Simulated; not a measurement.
**Al₃BiO₃ polymorphs, one row open**

Level of theory: DFT PBE, scalar-relativistic, plane waves, PAW. Settings: cutoff 420 eV, Γ-centred meshes spaced at most about 0.3 Å⁻¹, and about 0.25 Å⁻¹ or finer for metals (2π included), Gaussian smearing. No spin polarisation.

Temperature and zero-point effects are left out. Rows are sorted by volume; energies count from the lowest form computed. Coordination counts O atoms around Al and Bi (those within 1.25 times the shortest such distance or 1.15 times the sum of covalent radii; a plus sign parts nearer from farther groups; the shortest distance is added where it is long for a bond; a slash parts the counts of unlike sites).

| row | form | source | atoms | coordination | V (Å³/atom) | gap on mesh (eV) | ΔE (meV/atom) |
| --- | --- | --- | --- | --- | --- | --- | --- |
| 1 | R3m | invented | 7 | Al 3, Bi 3+3 from 3.0 Å | 15.1 | 0.69 | ? |
| 2 | Cm | invented | 7 | Al 3, Bi 2+4 from 3.0 Å | 15.3 | 0.79 | 44 |
| 3 | P3m1 | invented | 7 | Al 3 from 3.8 Å/4/3+3, Bi 1+6 from 4.2 Å | 16.5 | 0 | 83 |
| 4 | P6_3/m | invented | 14 | Al 3, Bi 9 from 3.9 Å | 18.7 | 0 | 0 |
| 5 | Pm | invented | 7 | Al 2/1+2, Bi 10 from 3.6 Å | 20.2 | 0 | 127 |
| 6 | P31m | invented | 7 | Al 3, Bi 3 from 3.4 Å | 22.7 | 0.75 | 73 |

The cell of row 1:

```yaml
crystal:
  lattice:
    - [3.72486, 2.15055, 2.20042]
    - [-3.72486, 2.15055, 2.20042]
    - [0.00000, -4.30110, 2.20042]
  atoms:
    - { symbol: Al, position: [0.46272, 0.02330, 0.46272] }
    - { symbol: Al, position: [0.02330, 0.46272, 0.46272] }
    - { symbol: Al, position: [0.46272, 0.46272, 0.02330] }
    - { symbol: Bi, position: [0.86914, 0.86914, 0.86914] }
    - { symbol: O, position: [0.26814, 0.26814, 0.64604] }
    - { symbol: O, position: [0.26814, 0.64604, 0.26814] }
    - { symbol: O, position: [0.64604, 0.26814, 0.26814] }
```

Q: Estimate the missing energy, and say where the row ranks.

A: 32 meV/atom, which puts it above row 4 and below row 2. Counting O atoms around Al and Bi, row 1 has Al 3, Bi 3+3 from 3.0 Å and the lowest form (row 4) has Al 3, Bi 9 from 3.9 Å.

An observed structure of this formula, if there is one, may be missing.

No dispersion correction is applied, so the spacing and binding between layers, chains or molecules are poorly described (P31m, P3m1), and this can change margins and order among such cells. These runs have no spin–orbit coupling, which can matter for Bi. Kohn–Sham gaps at this level usually fall short of measured ones. The missing spin–orbit coupling can work the other way here. Cells relaxed within their symmetry can be saddle points. Some candidate types were left out of the draw beforehand, so a known form may be missing.
